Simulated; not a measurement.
Input

```yaml
crystal:
  lattice:
    - [4.357144138, 0.0, 0.0]
    - [-2.178572069, 3.7733975115, 0.0]
    - [0.0, 0.0, 7.1424631575]
  atoms:
    - { symbol: Sr, position: [0.3333333333, 0.6666666667, 0.25] }
    - { symbol: Sr, position: [0.6666666667, 0.3333333333, 0.75] }
hamiltonian:
  xc: rpbe
  pseudopotentials:
    kind: paw
    paw:
      Sr: "pseudopotentials/Sr.paw"
basis:
  ecutwfc: 420
  fft_grid_basis: typed
kpoints:
  mp_grid: { grid: [14, 14, 8], shift: [0, 0, 0] }
magnetization:
  spin_polarized: false
scf:
  occupations: { method: fermi_dirac, width: 0.1 }
output:
  write_density: true
  write_potential: true
  elf: true
  volumetric_format: npy
```

Output

```
Engine: dft, aarch64-unknown-linux-gnu
Pseudopotentials: kind: paw
Pseudopotential: Sr, paw, valence charge 10, recommended cutoff 420 eV (normal) 
Functional definition: RPBE
  parameter kappa = 0.804
  parameter beta = 0.06672455060314922
  exchange = rpbe_x(kappa = kappa, mu = beta*pi^2/3)
  correlation = pbe_c(beta = beta)
Crystal: 2 atoms, lattice volume = 117.431 Å³
Basis set: ecut = 420 eV, 2297 PW (Γ)
Bands: 14, of which v1, the nominal top of the filled ones, is band 10 counted from 1 (9 counted from 0)
Symmetry: 24 space group operations
Space group: P63/mmc (ITA 194), of the structure as read, at distance tolerance 4.9e-5 Å
k-points: 120 of 1568
Non-local potential: Sr, projectors of the file, l = 0: 3, l = 1: 2, l = 2: 2
PAW form: soft (Blöchl's): semilocal exchange-correlation on the pseudo side does not see the compensation charge
PAW frozen core: Sr, regenerated for the run's functional, and the local potential with it (the file was generated under x = pbe(κ = 0.804, μ = 0.2195149727645171), c = pbe(β = 0.06672455060314922))
PAW one-centre angular grid: Sr, 110 points (default); XC on 64 Gauss nodes
Initial density: superposition of atomic densities (neutral atoms: chi_scale 0, normalization atom), corrected by the library's trained network
Initial wavefunctions: pseudopotential atomic-orbital guess
Functional: x = rpbe, c = pbe(β = 0.06672455060314922)
SCF iter   1: F=—  HF=-7102.091274 eV  |F-HF|=—  |Δ(HF+E_count)|=         —  Δρ=1.96e-3  dr2=7.84e-3  ethr=1.77e-3  ⟨swp⟩=9.4  Hψ=28559  notcnv=0
automatic band count: the SCF goes on with 18 bands, as 14 were too few: the levels above may hold too much charge
SCF iter   2: F=—  HF=-7102.093336 eV  |F-HF|=—  |Δ(HF+E_count)|=   2.06e-3  Δρ=1.42e-3  dr2=4.51e-3  ethr=3.92e-5  ⟨swp⟩=2.1  Hψ=3671  notcnv=0
SCF iter   3: F=—  HF=-7102.093636 eV  |F-HF|=—  |Δ(HF+E_count)|=   2.99e-4  Δρ=3.84e-4  dr2=4.48e-4  ethr=2.26e-5  ⟨swp⟩=1.0  Hψ=2160  notcnv=0
SCF iter   4: F=—  HF=-7102.093575 eV  |F-HF|=—  |Δ(HF+E_count)|=   6.11e-5  Δρ=7.83e-5  dr2=1.30e-5  ethr=2.24e-6  ⟨swp⟩=1.2  Hψ=2239  notcnv=0
SCF iter   5: F=—  HF=-7102.093574 eV  |F-HF|=—  |Δ(HF+E_count)|=   2.46e-7  Δρ=2.61e-5  dr2=5.93e-7  ethr=6.51e-8  ⟨swp⟩=2.4  Hψ=2880  notcnv=0
SCF iter   6: F=-7102.093574 eV  HF=-7102.093574 eV  |F-HF|=2.05e-9  |Δ(HF+E_count)|=   7.15e-8  Δρ=5.22e-6  dr2=2.74e-8  ethr=5.00e-10  ⟨swp⟩=5.4  Hψ=9161  notcnv=0
SCF 1 converged in 6 iterations: F = -7102.093574 eV  dr2 = 2.74e-8
SCF converged after 6 iterations
Free energy (F): -7102.093574 eV
Harris-Foulkes:  -7102.093574 eV  (|F-HF|=2.05e-9)
Internal energy: -7102.000082 eV  (E = F + TS)
E sigma→0 (E₀):  -7102.046828 eV
Entropy (-TS):   -0.093492 eV (-46.746 meV/atom)
Fermi energy:    4.716858 eV
--- Per-component energies (eV) ---
  E_band       = -281.863840
  E_kinetic    = 482.361670
  E_local      = -1575.827755  (includes V_loc(G=0)·N_el)
  E_nonlocal   = 403.442714
  E_hartree    = 403.150900
  E_xc         = -343.316805
  E_vxc        = -318.209469  (∫ρ·V_xc dr)
  E_paw        = -5401.661963  (= ΣΔE_a)
  E_vpaw       = -79.935834  (= ΣTr[D̂ρ^β])
  E_aug_tail   = -0.000002  (compensation charges beyond the density's cutoff)
  E_ewald      = -1070.015082
  E_core_change = -0.133759  (= ΣΔE_core)
  E_smearing   = -0.093492  (= −TS)
  E_closure    = 0.000000  (closes the sum)
  Σ components = -7102.093574   (vs F -7102.093574, Δ=0.00e0)
--- Band table (eV; the first three rows and the last of 120) ---
  k-point 0: bands = ["-32.0276", "-32.0178", "-14.0760", "-13.9509", "-13.9509", "-13.9302", "-13.9302", "-13.9261", "1.2052", "3.6619", "4.6781", "7.0112", "7.0214", "7.0214", "7.4011", "7.4011", "7.8983", "7.8983"]
  k-point 1: bands = ["-32.0272", "-32.0182", "-14.0704", "-13.9501", "-13.9501", "-13.9319", "-13.9310", "-13.9310", "1.2639", "3.4396", "4.8660", "6.9288", "7.0008", "7.0008", "7.3540", "7.3540", "7.9849", "7.9849"]
  k-point 2: bands = ["-32.0262", "-32.0193", "-14.0545", "-13.9485", "-13.9479", "-13.9479", "-13.9332", "-13.9332", "1.4371", "2.9996", "5.2227", "6.7006", "6.9699", "6.9699", "7.2418", "7.2418", "8.2056", "8.2056"]
  k-point 119: bands = ["-32.0152", "-32.0152", "-14.0520", "-14.0520", "-14.0182", "-14.0182", "-13.9564", "-13.9564", "4.7199", "4.7199", "5.0047", "5.0047", "5.2798", "5.2798", "7.5010", "7.5010", "8.7764", "8.7764"]
```

Cost: the run behind this (2 atoms in its input) took 8.2 s on 2 threads of Arm Neoverse V1. The host was shared, and the program was a development build.
